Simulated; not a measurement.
A trial structure of CdO₂ was built thus: random cell by space group and Wyckoff sites (P2_1/m, No. 11). Its size is a rough estimate.

```cif
data_structure
_symmetry_space_group_name_H-M 'P 1'
_symmetry_Int_Tables_number 1
_cell_length_a 3.3246
_cell_length_b 5.6673
_cell_length_c 5.4458
_cell_angle_alpha 90.000
_cell_angle_beta 100.148
_cell_angle_gamma 90.000
_cell_volume 101.00
loop_
_atom_site_label
_atom_site_type_symbol
_atom_site_fract_x
_atom_site_fract_y
_atom_site_fract_z
_atom_site_occupancy
Cd1 Cd 0.07562 0.75000 0.83274 1
Cd2 Cd 0.92438 0.25000 0.16726 1
O1 O 0.33906 0.51769 0.87140 1
O2 O 0.66094 0.01769 0.12860 1
O3 O 0.66094 0.48231 0.12860 1
O4 O 0.33906 0.98231 0.87140 1
```

Computed with an electronic-structure code, DFT PBE, scalar-relativistic, plane waves, PAW. Cutoff 420 eV, Gaussian smearing, Γ-centred meshes. Cell and atoms relax first on a coarse mesh, the cell is then made exact in the group found at 0.06 to 0.08 Å, and last on a converged mesh; the steps can't lower the symmetry of their start. No spin polarisation.

A guess keeps its type if space group and coordination stay and the shape of the cell changes little (axis ratios within about 15 %, angles within 6°); the volume may change.

Q: Will the relaxed cell still be of the starting type?

A: It doesn't keep its type. The symmetry goes from P2_1/m (No. 11) to Cmcm (No. 63). The volume per atom shrinks by 19.6 %, from 16.8 to 13.5 Å³. The shortest distance goes from 1.57 Å (Cd–O) to 1.49 Å (O–O). Counting neighbours within 15 % of an atom's shortest distance, the start has Cd 2, O 2 and the end Cd 6, O 1. In detail, at the end around Cd lie 6 O at 2.34–2.35 Å; around O lie 1 O at 1.49 Å and 3 Cd at 2.34–2.35 Å.

```
CELL_PARAMETERS angstrom
1.70231 -3.79175 0.00000
1.70231 3.79175 0.00000
0.00000 0.00000 6.29289
ATOMIC_POSITIONS crystal
Cd 0.81368 0.18632 0.75000
Cd 0.18632 0.81368 0.25000
O 0.40270 0.59730 0.98180
O 0.59730 0.40270 0.48180
O 0.59730 0.40270 0.01820
O 0.40270 0.59730 0.51820
```

The last run used a 12×12×6 mesh (in the run's order of axes) for its 6-atom cell and Gaussian smearing of 0.01 eV. A later test with randomly moved atoms came back to the same energy, though modes that don't fit the test's cell weren't probed. Another cell of the same search, in Pa-3, lies 84 meV/atom lower, so this cell isn't the stable form at this level.

Timing: 4 of the runs behind this (inputs of 6 to 12 atoms; 1 unconverged or failed) lasted 19 to 49 s of wall time each, on one thread of AMD EPYC 9R45 (Zen 5). Launch command: `dft run input.yaml --threads 1 --pin off --max-ram 2560MiB --backend cpu --events-out ev --progress --plain --runs-dir out`. The hosts were shared, so the times are rough. The program was a development build.
